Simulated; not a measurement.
input.yaml

```yaml
crystal:
  lattice:
    - [-2.0287155323, 2.0287155323, 2.0287155323]
    - [2.0287155323, -2.0287155323, 2.0287155323]
    - [2.0287155323, 2.0287155323, -2.0287155323]
  atoms:
    - { symbol: Na, position: [0.0, 0.0, 0.0] }
hamiltonian:
  xc: lda
  pseudopotentials:
    kind: paw
    paw:
      Na: "pseudopotentials/Na.paw"
basis:
  ecutwfc: 420
  fft_grid_basis: typed
kpoints:
  mp_grid: { grid: [11, 11, 11], shift: [0, 0, 0] }
magnetization:
  spin_polarized: false
scf:
  occupations: { method: methfessel_paxton, width: 1.0 }
  lower_state_search: "off"
output:
  stress: true
```

and its output:

```
Warning: the record states the generating functional pbe (its physics header spells it `PBE`), which answers neither for hamiltonian.xc's functional nor for the lda family's — results may be inconsistent (PPs are generated against a specific XC)
band count auto-derived: 10 (N_el = 9.0; filled up to band 5; 9 by the electrons, moments and atoms)
Engine: dft, x86_64-unknown-linux-gnu
Pseudopotentials: kind: paw
Pseudopotential: Na, paw, valence charge 9, recommended cutoff 420 eV (normal) 
Functional definition: SPW92
  exchange = slater_x
  correlation = pw_c
Crystal: 1 atoms, lattice volume = 33.398 Å³
Basis set: ecut = 420 eV, 627 PW (Γ)
Bands: 10, of which v1, the nominal top of the filled ones, is band 5 counted from 1 (4 counted from 0)
Symmetry: 48 space group operations
Space group: Im-3m (ITA 229), of the structure as read, at distance tolerance 3.2e-5 Å
k-points: 56 of 1331
Non-local potential: Na, projectors of the file, l = 0: 3, l = 1: 2, l = 2: 1
PAW form: soft (Blöchl's): semilocal exchange-correlation on the pseudo side does not see the compensation charge
PAW frozen core: Na, regenerated for the run's functional, and the local potential with it (the file was generated under x = pbe(κ = 0.804, μ = 0.2195149727645171), c = pbe(β = 0.06672455060314922))
PAW one-centre angular grid: Na, 110 points (default); XC on 64 Gauss nodes
Initial density: superposition of atomic densities (neutral atoms: chi_scale 0, normalization atom), corrected by the library's trained network
Initial wavefunctions: pseudopotential atomic-orbital guess
Functional: x = slater, c = lda
SCF iter   1: F=—  HF=-1466.611777 eV  |F-HF|=—  |Δ(HF+E_count)|=         —  Δρ=5.61e-3  dr2=4.29e-3  ethr=1.77e-3  ⟨swp⟩=4.9  Hψ=3187  notcnv=0
SCF iter   2: F=—  HF=-1466.608260 eV  |F-HF|=—  |Δ(HF+E_count)|=   3.52e-3  S|Δr|=    0.00e0  Δρ=1.51e-3  dr2=3.67e-4  ethr=4.77e-5  ⟨swp⟩=2.3  Hψ=1262  notcnv=0
SCF iter   3: F=—  HF=-1466.608135 eV  |F-HF|=—  |Δ(HF+E_count)|=   1.25e-4  S|Δr|=    0.00e0  Δρ=2.41e-4  dr2=1.32e-5  ethr=4.08e-6  ⟨swp⟩=2.3  Hψ=811  notcnv=0
SCF iter   4: F=—  HF=-1466.608149 eV  |F-HF|=—  |Δ(HF+E_count)|=   1.43e-5  S|Δr|=    0.00e0  Δρ=4.56e-5  dr2=4.49e-7  ethr=1.47e-7  ⟨swp⟩=1.8  Hψ=636  notcnv=0
SCF iter   5: F=-1466.608149 eV  HF=-1466.608149 eV  |F-HF|=2.49e-9  |Δ(HF+E_count)|=   1.76e-7  S|Δr|=    0.00e0  Δρ=1.51e-5  dr2=6.03e-8  ethr=1.11e-9  ⟨swp⟩=4.0  Hψ=1602  notcnv=0
SCF 1 converged in 5 iterations: F = -1466.608149 eV  dr2 = 6.03e-8
SCF converged after 5 iterations
Stability not checked: this state was not tested for a lower state beside it, because cold or Methfessel-Paxton smearing, or corrected tetrahedra, fill the levels in a way that the test cannot read (fill_not_monotonic; see scf.lower_state_search)
Free energy (F): -1466.608149 eV
Harris-Foulkes:  -1466.608149 eV  (|F-HF|=2.49e-9)
Internal energy: -1466.604748 eV  (E = F + TS)
E sigma→0 (E₀):  -1466.607299 eV
Entropy (-TS):   -0.003401 eV (-3.401 meV/atom)
Fermi energy:    2.030539 eV
--- Per-component energies (eV) ---
  E_band       = -237.417130
  E_kinetic    = 120.240757
  E_local      = -1411.734481  (includes V_loc(G=0)·N_el)
  E_nonlocal   = 116.669332
  E_hartree    = 513.285318
  E_xc         = -37.459613
  E_vxc        = -48.741229  (∫ρ·V_xc dr)
  E_paw        = -244.669981  (= ΣΔE_a)
  E_vpaw       = -40.413727  (= ΣTr[D̂ρ^β])
  E_aug_tail   = -0.000012  (compensation charges beyond the density's cutoff)
  E_ewald      = -523.076957
  E_core_change = 0.140890  (= ΣΔE_core)
  E_smearing   = -0.003401  (= −TS)
  E_closure    = -0.000000  (closes the sum)
  Σ components = -1466.608149   (vs F -1466.608149, Δ=0.00e0)
--- Stress (GPa, compression-positive) ---
       -0.027706      -0.000000       0.000000
        0.000000      -0.027706      -0.000000
        0.000000       0.000000      -0.027706
  P = ⅓ Tr σ = -0.0277 GPa (-0.277 kbar)
```

Launched by

```sh
dft run input.yaml --threads 2 --pin off --max-ram 5120MiB --backend cpu --events-out ev --progress --plain --runs-dir out
```

On 2 threads of AMD EPYC 9R45 (Zen 5) (shared host) this took about 0.22 s of wall time and 0.34 s of CPU time, with 0.32 GiB at the peak.
